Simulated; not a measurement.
**Which arrangement of a defect in 4H-SiC is lowest?**

Calculated with an electronic-structure code (density functional theory, PAW, plane waves); no spin–orbit coupling unless a column names it. Supercell Si128C129, charge 0, a = 12.312 Å, b = 10.663 Å, c = 20.152 Å, α = 90.00°, β = 90.00°, γ = 90.00°, the single k point (¼, ¼, ¼) without its symmetry partners. All starts hold the same atoms, so total energies compare directly. Each was relaxed with PBEsol in a fixed cell; other functionals are single points on PBEsol atoms.

Starts (places in fractions of the cell):
- start 1: C started at a second open point at (0.375, 0.583, 0.562)
- start 2: C started in the widest void at (0.500, 0.667, 0.422)
- start 3: C started midway between two neighbours at (0.438, 0.542, 0.484)

Question: Which start is likely to end lowest, and by about how much?

Answer: PBEsol: start 2, by 0.12 eV over the next; HSE06: start 2, by 0.14 eV over the next.

```tsv
start	PBEsol energy above the lowest (eV)	HSE06 energy above the lowest (eV)	moment (μB; PBEsol, HSE06)	nearest atoms at the end (Å)
start 1	0.55	0.74	0 (no spin)	C 1.54, C 1.67, Si 1.71, Si 2.08
start 2	0.00	0.00	0 (no spin)	C 1.35, Si 1.79, Si 1.79, Si 2.50
start 3	0.12	0.14	0 (no spin)	C 1.38, Si 1.73, Si 1.88, C 2.52
```

The functionals agree on the lowest. By HSE06 the Boltzmann weight of the second against the lowest is about 0.2 at 1000 K, before site counts and vibrations. In start 1, start 2 an atom moved over 1.2 Å, so the end is another structure than the start's name says.

Nearest atoms count from the first placed atom, else from the first vacant site. Each end is a point of small forces, not tested as a minimum, and a lower structure may exist that no start reached.

Wall time of the runs with 257 atoms in the input: PBEsol relaxation (3 runs), 59 to 78 s each; HSE06 single point (3 runs), 3.1 to 4.1 min each. They ran on one NVIDIA GB200 or GB300 GPU, with 8 threads of Arm Neoverse V2. Launch command of the longest: `dft run in.yaml --threads 8 --pin off --max-ram 118750MiB --runs-dir r --events-out ev --progress --plain --backend cuda --devices 0,`. This isn't a like-for-like benchmark. The hosts were shared, so the times are rough. The program was a development build.
